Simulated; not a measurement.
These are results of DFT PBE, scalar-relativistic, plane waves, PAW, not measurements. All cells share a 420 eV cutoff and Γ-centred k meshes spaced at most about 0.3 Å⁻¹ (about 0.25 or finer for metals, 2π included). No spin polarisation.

Temperature and zero-point effects are left out.

Two relaxed structures of La3O2:

A.

```
CELL_PARAMETERS angstrom
3.96017 2.28640 3.40788
-3.96017 2.28640 3.40788
0.00000 -4.57281 3.40788
ATOMIC_POSITIONS crystal
La 0.00000 0.50000 0.00000
La 0.00000 0.00000 0.50000
La 0.50000 0.00000 0.00000
O 0.83438 0.83438 0.83438
O 0.16562 0.16562 0.16562
```

B.

```
CELL_PARAMETERS angstrom
3.09780 1.78852 3.21762
-3.09780 1.78852 3.21762
0.00000 -3.57703 3.21762
ATOMIC_POSITIONS crystal
La 0.50000 0.17272 0.82729
La 0.82729 0.50000 0.17272
La 0.17272 0.82729 0.50000
O 0.32727 0.32727 0.32727
O 0.67273 0.67273 0.67273
```

Question: Which would you expect to be lower, and how large is the difference?

Answer: B is lower, by 113 meV/atom. A has space group R-3m (No. 166), 37.0 Å³/atom and no gap on its mesh; B has space group R32 (No. 155), 21.4 Å³/atom and no gap. Counting O atoms around La (those within 1.25 times the shortest such distance or 1.15 times the sum of covalent radii, 1.27 where that leaves under three), A has La 2 and B has La 4. The denser one is the lower, and pressure would at first widen the difference. Both come from invented guesses. The lowest form computed isn't among them: it has space group P-3m1 (No. 164), 22.3 Å³/atom and lies 258 meV/atom below the best shown.

In R-3m, R32 an odd number of electrons in the primitive cell allows no gap without spin; a larger cell or a magnetic state could open one. A magnetic state wasn't ruled out in cells without spin, among them R-3m, R32. Cells relaxed within their symmetry can be saddle points. Some candidate types were left out of the draw beforehand, so a known form may be missing.
